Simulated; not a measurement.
Structures of Ba₃S: which is lowest?

Plane-wave DFT with scalar-relativistic PAW potentials, cutoff 420 eV, Γ-centred meshes chosen by cell and gap, Gaussian smearing with energies taken to zero width. Every cell was relaxed (cell and atoms) in a run of its own, within the symmetry of its start. Functional: PBE.

Relaxed structures (starts from databases or built by putting these elements on another compound's sites):
A. I4/mmm, 4 atoms in the computed cell, a = 4.995 Å, c = 13.308 Å; sites (symmetry × multiplicity) Ba -4m2 × 4 + 4/mmm × 2, S 4/mmm × 2; start: built
B. Fm-3m, 4 atoms in the computed cell, a = 8.618 Å; sites (symmetry × multiplicity) Ba -43m × 8 + m-3m × 4, S m-3m × 4; start: built

**Question.** Rank them by energy. Could pressure change the order?

**Answer.**
| structure | group | E − E(lowest) (meV/atom) | V (Å³/atom) | gap on mesh (eV) |
| --- | --- | --- | --- | --- |
| A | I4/mmm | 0.0 | 41.51 | 0.00 |
| B | Fm-3m | 268 | 40.00 | 0.00 |

A is lowest, 268 meV/atom under B. B is denser by 1.51 Å³/atom, so pressure favours it: ΔE/ΔV, with ΔE in eV and 1 eV/Å³ = 160.2 GPa, gives about 28 GPa for equal enthalpy if both cells were rigid; at such pressures compression changes ΔV much, so this is a scale only. Other structures may lie lower than all of these, and vibrations aren't counted.

Spin-orbit coupling is left out, which matters for the bands of heavy elements. Spin polarisation was left out, and a magnetic state may lie lower.

Timing: of two timed runs behind this (PBE cell relaxation; inputs of 4 atoms), the shorter needed 40 s of wall time and the longer 1.8 min, on one thread of Arm Neoverse V1 or Intel Xeon Platinum 8488C (Sapphire Rapids). Launch command: `dft run input.yaml --threads 1 --pin off --max-ram 2560MiB --backend cpu --events-out ev --progress --plain --runs-dir out`. The hosts were shared, and the program was a development build.
